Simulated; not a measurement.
**TiO: restoring forces**

Aim: deform TiO (atom 2 (O) moved by (0.069, 0.069, 0.069) Å) and compute stress, forces and field gradients with LAPW, PAW and all-electron datasets made for the crystal.

Computed with an electronic-structure code (DFT PBE, scalar-relativistic, unless a step's input says otherwise).

1 further run of the same task is left out (set aside as unsound or not needed).

### 1 The structure to begin with

It takes space group Fm-3m (No. 225, cubic). Conventional cell: a = 4.281 Å, b = 4.281 Å, c = 4.281 Å, α = 90.00°, β = 90.00°, γ = 90.00°. Ti (site symmetry m-3m) has 6 O at 2.14 Å as nearest neighbours. O (site symmetry m-3m) has 6 Ti at 2.14 Å as nearest neighbours.

Structure file:

```
Ti O
1.0
     0.00000    2.14056    2.14056
     2.14056    0.00000    2.14056
     2.14056    2.14056    0.00000
Ti O
1 1
Direct
  0.00000 0.00000 0.00000
  0.50000 0.50000 0.50000
```

Atoms are numbered in the order of the input: Ti1, O2.

### 2 The deformed structure

Space group Fm-3m before, R3m after.

### 3 Full-potential LAPW

File input.yaml:

```yaml
crystal:
  lattice:
    - [0.0, 2.1405642407, 2.1405642407]
    - [2.1405642407, 0.0, 2.1405642407]
    - [2.1405642407, 2.1405642407, 0.0]
  atoms:
    - { symbol: Ti, position: [0.0, 0.0, 0.0] }
    - { symbol: O, position: [0.5161831163, 0.5161831163, 0.5161831163] }
kpoints:
  mp_grid: { grid: [14, 14, 14] }
scf:
  occupations: { method: fermi_dirac, width: 0.05 }
hamiltonian:
  xc: pbe
  pseudopotentials: { kind: all_electron, lapw: { basis_error: 0.0005 } }
output:
  forces: true
  stress: true
  eigenvalues: true
```

What it wrote, cut to the lines that bear on the results:

```text
LAPW: plane waves up to 10.191 Å⁻¹, error target 5.0e-4 eV per atom; small_component_spin mean_spin; O in spheres of 0.960 Å, 8 of its electrons in bands, Dirac shells []; Ti in spheres of 1.114 Å, 20 of its electrons in bands, Dirac shells []
[...]
Pseudopotentials: kind: all_electron
Pseudopotential: Ti, LAPW, valence charge 20, Koelling and Harmon's equation, gaussian nucleus
Pseudopotential: O, LAPW, valence charge 8, Koelling and Harmon's equation, gaussian nucleus
Functional definition: PBE
[...]
Crystal: 2 atoms, lattice volume = 19.616 Å³
Basis set: ecut = 395.7265728163529 eV, 339 PW (Γ), exchange–correlation at level 2
Bands: 18, of which v1, the nominal top of the filled ones, is band 14 counted from 1 (13 counted from 0)
Symmetry: 6 space group operations
Space group: R3m (ITA 160), of the structure as read, at distance tolerance 2.7e-5 Å
k-points: 288 of 2744 (time reversal used)
[...]
SCF iter   1: F=—  HF=-25284.850263 eV  |F-HF|=—  |Δ(HF+E_count)|=         —  Δρ=9.84e-2  dr2=2.11e0  ethr=7.54e-3  ⟨swp⟩=2.0  Hψ=33313  notcnv=0
[...]
the basis was enlarged: its passes take 724.4 KiB over the memory plan, 1 of 1 planned eigensolver slots
[...]
SCF iter   9: F=-25283.755051 eV  HF=-25283.755051 eV  |F-HF|=2.55e-10  |Δ(HF+E_count)|=   3.68e-8  Δρ=1.21e-6  dr2=2.73e-10  ethr=3.24e-10  ⟨swp⟩=2.0  Hψ=17104  notcnv=0
[...]
SCF converged after 9 iterations
Free energy (F): -25283.755051 eV
[...]
E sigma→0 (E₀):  -25283.749753 eV
Entropy (-TS):   -0.010596 eV (-5.298 meV/atom)
Fermi energy:    17.852017 eV
[...]
--- Forces (eV/Å), atoms counted from 1 ---
  atom   1  Ti     0.48034656     0.48034656     0.48034656
  atom   2  O     -0.48034700    -0.48034700    -0.48034700
[...]
--- Stress (GPa, compression-positive) ---
        1.791495      -0.615688      -0.615688
       -0.615688       1.791495      -0.615688
       -0.615688      -0.615688       1.791495
  P = ⅓ Tr σ = 1.7915 GPa (17.915 kbar)
--- Band table (eV; the first three rows and the last of 288) ---
  k-point 0: bands = ["-514.2006", "-491.1440", "-421.4911", "-421.4911", "-421.4888", "-40.1625", "-16.2197", "-16.2197", "-16.2151", "-4.4577", "12.0889", "12.0894", "12.0894", "16.8989", "16.8989", "17.0466", "18.2833", "18.2833", "18.5833", "30.0428", "36.7288", "36.7810"]
[...]
```

Run time: 63 s. Hardware: 1 thread, shared host.

Read from it: pressure 1.79 GPa; no gap; largest force 0.832 eV/Å.

### 4 PAW with frozen cores

input.yaml: that of step 3 with these lines changed.

```diff
@@ -14,3 +14,3 @@
   xc: pbe
-  pseudopotentials: { kind: all_electron, lapw: { basis_error: 0.0005 } }
+  pseudopotentials: { kind: paw }
 output:
@@ -19 +19,2 @@
   eigenvalues: true
+  efg: { contact_densities: true }
```

What it wrote, cut to the lines that bear on the results:

```text
[...]
Pseudopotentials: kind: paw
Pseudopotential: Ti, paw, valence charge 12, recommended cutoff 420 eV (normal)
Pseudopotential: O, paw, valence charge 6, recommended cutoff 420 eV (normal)
Functional definition: PBE
[...]
Crystal: 2 atoms, lattice volume = 19.616 Å³
Basis set: ecut = 420 eV, 387 PW (Γ), exchange–correlation on 48×48×48 points (8 copies of the dense FFT grid, shifted against one another)
Bands: 13, of which v1, the nominal top of the filled ones, is band 9 counted from 1 (8 counted from 0)
Symmetry: 6 space group operations
Space group: R3m (ITA 160), of the structure as read, at distance tolerance 2.7e-5 Å
k-points: 288 of 2744 (time reversal used)
[...]
SCF iter   1: F=—  HF=-3069.142703 eV  |F-HF|=—  |Δ(HF+E_count)|=         —  Δρ=5.16e-3  dr2=5.82e-3  ethr=1.77e-3  ⟨swp⟩=4.5  Hψ=17605  notcnv=0
[...]
--- Forces (eV/Å), atoms counted from 1 ---
  atom   1  Ti     0.47869371     0.47869371     0.47869371
  atom   2  O     -0.47867985    -0.47867985    -0.47867985
[...]
--- Stress (GPa, compression-positive) ---
        1.813730      -0.614363      -0.614363
       -0.614363       1.813730      -0.614363
       -0.614363      -0.614363       1.813730
  P = ⅓ Tr σ = 1.8137 GPa (18.137 kbar)
--- PAW observables at the nuclei: V_zz in 10²¹ V/m², potentials from the cell's mean, atoms counted from 1 ---
  atom   1  Ti V_zz =    +0.266315   η = 0.0000   by run symmetry: allowed
            electrostatic potential = -2533.989448 V   contact ρ = 56777.565447 e/Å³
  atom   2  O  V_zz =    +0.039314   η = 0.0000   by run symmetry: allowed
            electrostatic potential = -628.477621 V   contact ρ = 2155.828565 e/Å³
--- Band table (eV; the first three rows and the last of 288) ---
  k-point 0: bands = ["-40.5604", "-16.6169", "-16.6169", "-16.6121", "-4.8634", "11.6871", "11.6877", "11.6877", "16.5010", "16.5010", "16.6485", "17.8867", "17.8867"]
[...]
```

Wall time 5.4 s (1 thread, shared host).

Read from it: pressure 1.81 GPa; no gap; largest force 0.829 eV/Å; Vzz Ti1 0.27 (η = 0.00), O2 0.04 (η = 0.00) (10²¹ V/m²).

### 5 All-electron PAW on datasets made for the crystal

input.yaml: that of step 4 with these lines changed.

```diff
@@ -14,3 +14,3 @@
   xc: pbe
-  pseudopotentials: { kind: paw }
+  pseudopotentials: { kind: all_electron, datasets: crystal }
 output:
```

What it wrote, cut to the lines that bear on the results:

```text
[...]
band count auto-derived: 15 (N_el = 18.0; filled up to band 9; 13 by the electrons, moments and atoms)
[...]
Pseudopotentials: kind: all_electron
Pseudopotential: Ti, paw, valence charge 12, recommended cutoff 420 eV (normal), Koelling and Harmon's equation, gaussian nucleus
Pseudopotential: O, paw, valence charge 6, recommended cutoff 420 eV (normal), Koelling and Harmon's equation, gaussian nucleus
Functional definition: PBE
[...]
Crystal: 2 atoms, lattice volume = 19.616 Å³
Basis set: ecut = 420 eV, 387 PW (Γ), exchange–correlation on 48×48×48 points (8 copies of the dense FFT grid, shifted against one another)
Bands: 15, of which v1, the nominal top of the filled ones, is band 9 counted from 1 (8 counted from 0)
Symmetry: 6 space group operations
Space group: R3m (ITA 160), of the structure as read, at distance tolerance 2.7e-5 Å
k-points: 288 of 2744 (time reversal used)
[...]
--- Forces (eV/Å), atoms counted from 1 ---
  atom   1  Ti     0.48034137     0.48034137     0.48034137
  atom   2  O     -0.48037581    -0.48037581    -0.48037581
[...]
--- Stress (GPa, compression-positive) ---
        1.793514      -0.615725      -0.615725
       -0.615725       1.793514      -0.615725
       -0.615725      -0.615725       1.793514
  P = ⅓ Tr σ = 1.7935 GPa (17.935 kbar)
--- PAW observables at the nuclei: V_zz in 10²¹ V/m², potentials from the cell's mean, atoms counted from 1 ---
  atom   1  Ti V_zz =    +0.249289   η = 0.0000   by run symmetry: allowed
            electrostatic potential = -2533.922693 V   contact ρ = 56824.981421 e/Å³
  atom   2  O  V_zz =    +0.038145   η = 0.0000   by run symmetry: allowed
            electrostatic potential = -628.524105 V   contact ρ = 2156.354943 e/Å³
--- Band table (eV; the first three rows and the last of 288) ---
  k-point 0: bands = ["-40.1623", "-16.2195", "-16.2195", "-16.2149", "-4.4576", "12.0889", "12.0895", "12.0895", "16.8991", "16.8991", "17.0467", "18.2833", "18.2833", "18.5834"]
[...]
```

It took 29 s on 1 thread, shared host.

In short: pressure 1.79 GPa; no gap; largest force 0.832 eV/Å; Vzz Ti1 0.25 (η = 0.00), O2 0.04 (η = 0.00) (10²¹ V/m²).

### 6 Side by side

Stress (GPa, compression positive):

| method | xx | yy | zz | yz | xz | xy |
| --- | --- | --- | --- | --- | --- | --- |
| LAPW | 1.79 | 1.79 | 1.79 | -0.62 | -0.62 | -0.62 |
| PAW | 1.81 | 1.81 | 1.81 | -0.61 | -0.61 | -0.61 |
| crystal datasets | 1.79 | 1.79 | 1.79 | -0.62 | -0.62 | -0.62 |

Forces (eV/Å):

| atom | LAPW x | LAPW y | LAPW z | PAW x | PAW y | PAW z | crystal datasets x | crystal datasets y | crystal datasets z |
| --- | --- | --- | --- | --- | --- | --- | --- | --- | --- |
| Ti1 | 0.480 | 0.480 | 0.480 | 0.479 | 0.479 | 0.479 | 0.480 | 0.480 | 0.480 |
| O2 | -0.480 | -0.480 | -0.480 | -0.479 | -0.479 | -0.479 | -0.480 | -0.480 | -0.480 |

```
          method  pressure (GPa)  largest force (eV/Å)  Vzz Ti1 (10²¹ V/m²)  Vzz O2 (10²¹ V/m²)  SCF cycles, all passes   time
            LAPW            1.79                 0.832                    –                   –                       9   63 s
             PAW            1.81                 0.829                 0.27                0.04                       6  5.4 s
crystal datasets            1.79                 0.832                 0.25                0.04                       8   29 s
```

### 7 Results

| quantity | value |
| --- | --- |
| pressure | LAPW 1.79, PAW 1.81, crystal datasets 1.79 GPa |
| largest shear or deviatoric stress (LAPW) | 0.62 GPa |
| force on O2 along the move | -0.832 eV/Å |

In words: O2 feels a force against its move, a stiffness of 6.93 eV/Å² with all periodic images moving together. No run of the undeformed cell stands beside it, so the pressure holds what the given cell had before the change. PAW: stress within 0.02 GPa of LAPW, forces within 2 meV/Å. Crystal datasets: stress within 0.01 GPa of LAPW, forces within 1 meV/Å.
